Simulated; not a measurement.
All numbers below come from an electronic-structure code, DFT PBE, scalar-relativistic, plane waves, PAW. Settings: cutoff 420 eV, Γ-centred meshes spaced at most about 0.3 Å⁻¹, and about 0.25 Å⁻¹ or finer for metals (2π included), Gaussian smearing. Spin is collinear in cells that carry moments; the others ran without spin or lost their moments.

Each guess is relaxed in cell and atoms at zero pressure, on a coarse mesh first where it starts far from rest and then on a converged one. The steps can't lower the symmetry of the start, but it can rise. Energies are static (0 K, no zero-point motion).

Two unrelaxed guesses for B₃N₂:

Guess 1.

```cif
data_structure
_symmetry_space_group_name_H-M 'P-3m1'
_symmetry_Int_Tables_number 164
_cell_length_a 3.3681
_cell_length_b 3.3681
_cell_length_c 4.0652
_cell_angle_alpha 90.000
_cell_angle_beta 90.000
_cell_angle_gamma 120.000
_cell_volume 39.94
loop_
_atom_site_label
_atom_site_type_symbol
_atom_site_symmetry_multiplicity
_atom_site_Wyckoff_symbol
_atom_site_fract_x
_atom_site_fract_y
_atom_site_fract_z
_atom_site_occupancy
B1 B 1 a 0.00000 0.00000 0.00000 1
B2 B 2 d 0.33333 0.66667 0.64100 1
N1 N 2 d 0.33333 0.66667 0.13500 1
```

Guess 2.

```cif
data_structure
_symmetry_space_group_name_H-M 'P-6m2'
_symmetry_Int_Tables_number 187
_cell_length_a 3.3831
_cell_length_b 3.3831
_cell_length_c 4.1543
_cell_angle_alpha 90.000
_cell_angle_beta 90.000
_cell_angle_gamma 120.000
_cell_volume 41.18
loop_
_atom_site_label
_atom_site_type_symbol
_atom_site_symmetry_multiplicity
_atom_site_Wyckoff_symbol
_atom_site_fract_x
_atom_site_fract_y
_atom_site_fract_z
_atom_site_occupancy
B1 B 2 g 0.00000 0.00000 0.74540 1
B2 B 1 e 0.66667 0.33333 0.00000 1
N1 N 1 f 0.66667 0.33333 0.50000 1
N2 N 1 c 0.33333 0.66667 0.00000 1
```

Task: Do they relax into the same structure? If not, which is lower?

Result: No. Guess 1 ends lower, by 43 meV/atom. Guess 1: P-3m1 at 8.0 Å³/atom → P-3m1 at 6.6 Å³/atom; Guess 2: P-6m2 at 8.2 Å³/atom → P-6m2 at 8.3 Å³/atom. Counting N atoms around B (those within 1.25 times the shortest such distance or 1.15 times the sum of covalent radii, 1.27 where that leaves under three; a plus sign parts nearer from farther groups; the shortest distance is added where it exceeds 1.18 times the sum of covalent radii; a slash parts the counts of unlike sites), the end of guess 1 has B 1+3/6 from 2.1 Å and the end of guess 2 has B 2/6 from 2.4 Å. The end of guess 2 holds B–B chains (shortest 1.49 Å); in the end of guess 1 the shortest B–B distance is 2.17 Å, near bonding range too. End of guess 1. Conventional cell: a = 3.212 Å, c = 3.674 Å. B on a site of symmetry -3m has 6 N at 2.10 Å and 6 B at 2.17 Å; B on a site of symmetry 3m is surrounded by 1 N at 1.57 Å, 3 N at 1.86 Å, 1 N at 2.11 Å and 3 B at 2.17 Å; N has 1 B at 1.57 Å, 3 B at 1.86 Å and 4 B at 2.10–2.11 Å. End of guess 2. Conventional cell: a = 4.004 Å, c = 2.990 Å. Around B on a site of symmetry 3m lie 2 B at 1.49–1.50 Å, 3 B at 2.43 Å and 6 N at 2.43 Å; B on a site of symmetry -6m2 has 2 N at 1.49 Å and 3 N at 2.31 Å; around N on its first site lie 2 B at 1.49 Å; 1 more site not described.

Ends held by symmetry can be saddle points. Neither end is the lowest form computed: that has space group P-3m1 (No. 164) and lies 1.93 eV/atom below the better end. Even the lowest of the cells shown lies +1.63 eV/atom against the elements. No dispersion correction is applied, so the spacing and binding between layers, chains or molecules are poorly described (P-6m2), and this can change margins and order among such cells. In P-3m1 an odd number of electrons in the primitive cell allows no gap without spin; a larger cell or a magnetic state could open one. The magnetic state reached may not be the lowest. Some types were kept out of the candidates beforehand, so the set may lack a known form.
